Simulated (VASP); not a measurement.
The system is AlP.

```xyz
2
Lattice="0.0000 2.5701 2.5701 2.5701 0.0000 2.5701 2.5701 2.5701 0.0000" Properties=species:S:1:pos:R:3 pbc="T T T"
P     2.5701    2.5701    2.5701
Al    0.0000    0.0000    0.0000
```

The cell was built by a generator and needn't be a form met in nature.

Base run:

| Quantity | Value |
| --- | --- |
| Program | VASP 6.6.1 |
| Functional | PBE |
| Potentials or basis | VASP PAW PBE potentials, release 64 (P, Al) |
| Cutoff | 520 eV |
| k mesh | 6 × 6 × 6 |
| Occupations | fermi-dirac, width 0.0507 eV |
| Spin | no spin polarisation |

Its results: band gap on the k mesh none (metal or under the smearing width); pressure -3.4 GPa.

**Question.** The run is repeated on the same cell with these changes: k mesh from 6 × 6 × 6 to 6 × 6 × 6, shifted; further incar settings from ALGO = Normal; EDIFF = 1e-07; NBANDS = 11 to ALGO = Normal; EDIFF = 1e-06; NBANDS = 11. What comes out?

**Answer.** Band gap on the k mesh none (metal or under the smearing width); pressure -4.0 GPa.

Two timed runs behind this (PBE single point; inputs of 2 atoms) took 12 s of wall time each, on one MPI rank of Intel Xeon Platinum 8559C (Emerald Rapids). Launch command: `mpirun -np 1 vasp_std > vasp.out`. The hosts were shared, so the times are rough.
